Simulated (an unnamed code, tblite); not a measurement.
# NiO2 with GFN1-xTB from a Python script

These are simulated results from tblite 0.8.0, not measurements. The cell was built from a prototype and was relaxed with r2SCAN in plane waves (unnamed code). It may be hypothetical. It is a single sheet, repeated along a and b, with vacuum along c. All runs are without spin polarisation, and a magnetic state may lie lower.

The sheet's in-plane cell has a = 2.774 Å, b = 2.774 Å (γ = 120.0°), and its outermost atoms lie 1.88 Å apart along the normal. Ni is surrounded by 6 O at 1.86 Å; O is surrounded by 3 Ni at 1.86 Å.

tblite solves periodic systems at the zone centre alone, so the script builds a cluster of 4×4×1 conventional cells (48 atoms), which folds in a coarse mesh of k points.

run.py reads:

```python
import json
from ase import Atoms
from ase.build import make_supercell
from ase.units import Bohr, GPa, Hartree
from tblite.interface import Calculator

atoms = Atoms(['Ni', 'O', 'O'],
              cell=[[2.773517, 0.0, -0.0], [-1.386758, 2.401936, 0.0], [-0.0, -0.0, 28.152106]],
              scaled_positions=[[0.0, 0.0, 0.319692], [0.333333, 0.666667, 0.353099], [0.666667, 0.333333, 0.286285]],
              pbc=True)
cluster = make_supercell(atoms, [[4, 0, 0], [0, 4, 0], [0, 0, 1]])
calc = Calculator('GFN1-xTB', cluster.numbers, cluster.positions / Bohr, lattice=cluster.cell[:] / Bohr, periodic=cluster.pbc)
calc.set('temperature', 0.02 / Hartree)
calc.set('max-iter', 150)
res = calc.singlepoint()
levels = res.get('orbital-energies') * Hartree
nv = round(res.get('orbital-occupations').sum() / 2)
cells = len(cluster) // len(atoms)
out = {'energy_per_cell': res.get('energy') * Hartree / cells, 'homo': levels[nv - 1], 'lumo': levels[nv],
       'stress': (-res.get('virial') * Hartree / cluster.get_volume() / GPa).tolist(), 'charges': res.get('charges')[:len(atoms)].tolist(), 'electrons': 2 * nv / cells}
json.dump(out, open('results.json', 'w'))
for key, value in out.items():
    print(key, value)
```

Command: `python run.py`.

The log:

```
------------------------------------------------------------
  cycle        total energy    energy error   density error
------------------------------------------------------------
      1     -192.5850249906  -1.9253566E+02   1.2974663E+00
      2     -207.0204580474  -1.4435433E+01   9.8746812E-01
      3     -212.4638638188  -5.4434058E+00   4.7996687E-01
      4     -210.1112161795   2.3526476E+00   6.3629212E-01
      5     -214.6389467790  -4.5277306E+00   1.2390618E-01
      6     -214.7773843762  -1.3843760E-01   6.9225969E-02
      7     -214.8442793649  -6.6894989E-02   2.9433332E-03
      8     -214.8441703204   1.0904451E-04   3.7317451E-03
      9     -214.8442295414  -5.9221044E-05   3.0964728E-03
     10     -214.8443123557  -8.2814224E-05   1.7675290E-03
     11     -214.8443540564  -4.1700689E-05   1.8479536E-04
     12     -214.8443545330  -4.7661536E-07   1.1763452E-04
     13     -214.8443546559  -1.2294788E-07   6.2044406E-05
     14     -214.8443547001  -4.4220940E-08   5.8521819E-06
------------------------------------------------------------

energy_per_cell -365.3882919313534
homo -15.659460287280917
lumo -13.727867355757734
stress [[2.2648277873602716, -1.0148469331228305e-05, 2.2261179905286946e-05], [-1.01484693312278e-05, 2.2648222025048383, -1.1912240172444848e-05], [2.2261179905269544e-05, -1.1912240172416433e-05, -0.3219508887222095]]
charges [0.8219085246225734, -0.4109520110921563, -0.4109520411735643]
electrons 22.0
```

The cycle table is in hartree for the whole cluster, and the lines after it are in eV (the energy for one cell). The printed stress is in GPa and positive in compression, and the pressure is its mean diagonal, here averaged over the vacuum too.

GFN1-xTB gives a gap of 1.93 eV. On the same cell, plane-wave PBE (unnamed code, 12×12×1 k points and the special points) gives a gap of 1.38 eV and r2SCAN a gap of 1.84 eV; on shared hosts these took about 7.3 and 23 core-seconds on the 3-atom cell. Semilocal gaps usually lie below measured ones. xTB was fitted to molecules, so gaps, charges and pressures of solids can be far off, and the gap also depends on the size of the cluster.

xTB was fitted mostly to molecules, and a small cluster samples few k points, so gaps, pressures and kinks along a curve can be far from a solid's.
